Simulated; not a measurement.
The calculation used an electronic-structure code, DFT PBE, scalar-relativistic, plane waves, PAW. Each cell gets a short relaxation within its symmetry: 420 eV, a coarse mesh through Γ, smearing of 0.2 eV, at most 16 steps to 0.08 eV/Å and 0.8 GPa. No spin polarisation. Energies are free energies per atom, good to about 0.1 eV/atom between metallic cells, end volumes are rough, and groups of ends are read at 0.1 Å.

Two trial cells of Sc3S5, not yet relaxed:

A.

```cif
data_structure
_symmetry_space_group_name_H-M 'Cmmm'
_symmetry_Int_Tables_number 65
_cell_length_a 7.3804
_cell_length_b 7.5101
_cell_length_c 6.5315
_cell_angle_alpha 90.000
_cell_angle_beta 90.000
_cell_angle_gamma 90.000
_cell_volume 362.03
loop_
_atom_site_label
_atom_site_type_symbol
_atom_site_symmetry_multiplicity
_atom_site_Wyckoff_symbol
_atom_site_fract_x
_atom_site_fract_y
_atom_site_fract_z
_atom_site_occupancy
Sc1 Sc 4 i 0.50000 0.83498 0.00000 1
Sc2 Sc 2 d 0.00000 0.00000 0.50000 1
S1 S 8 o 0.63234 0.00000 0.83158 1
S2 S 2 c 0.50000 0.00000 0.50000 1
```

B.

```cif
data_structure
_symmetry_space_group_name_H-M 'R-3m:H'
_symmetry_Int_Tables_number 166
_cell_length_a 3.6500
_cell_length_b 3.6500
_cell_length_c 42.8000
_cell_angle_alpha 90.000
_cell_angle_beta 90.000
_cell_angle_gamma 120.000
_cell_volume 493.81
loop_
_atom_site_label
_atom_site_type_symbol
_atom_site_symmetry_multiplicity
_atom_site_Wyckoff_symbol
_atom_site_fract_x
_atom_site_fract_y
_atom_site_fract_z
_atom_site_occupancy
Sc1 Sc 6 c 0.00000 0.00000 0.30000 1
Sc2 Sc 3 b 0.33333 0.66667 0.16667 1
S1 S 6 c 0.33333 0.66667 0.26667 1
S2 S 3 a 0.00000 0.00000 0.00000 1
S3 S 6 c 0.00000 0.00000 0.20000 1
```

Task: Does the order of the two change on relaxation?

Result: As given, B is lower by 4.26 eV/atom. Relaxed, B is lower by 0.46 eV/atom, so the order holds. A goes from Cmmm at 22.6 Å³/atom to Cmmm at 19.3 Å³/atom and gains 3.91 eV/atom. B goes from R-3m at 20.6 Å³/atom to R-3m at 23.3 Å³/atom and gains 0.11 eV/atom. The closest pair in A goes from Sc–S at 1.92 Å to Sc–S at 2.63 Å. The closest pair in B goes from Sc–S at 2.54 Å to Sc–S at 2.48 Å. At the end: counting S atoms around Sc (those within 1.25 times the shortest such distance or 1.15 times the sum of covalent radii, 1.27 where that leaves under three; a plus sign parts nearer from farther groups; a slash parts the counts of unlike sites), A has Sc 4+4/8 and B has Sc 3+3/6.

Weakly bound directions are ill-defined at this level, which has no dispersion term (R-3m), and this can change margins and order among such cells.

Of two of the runs behind this (PBE cell relaxation; inputs of 8 atoms), the shorter took 49 s of wall time and the longer 60 s, on one thread of Arm Neoverse V1. Launch command: `dft run input.yaml --threads 1 --pin off --max-ram 2560MiB --backend cpu --events-out ev --progress --plain --runs-dir out`. The hosts were shared, and the program was a development build.
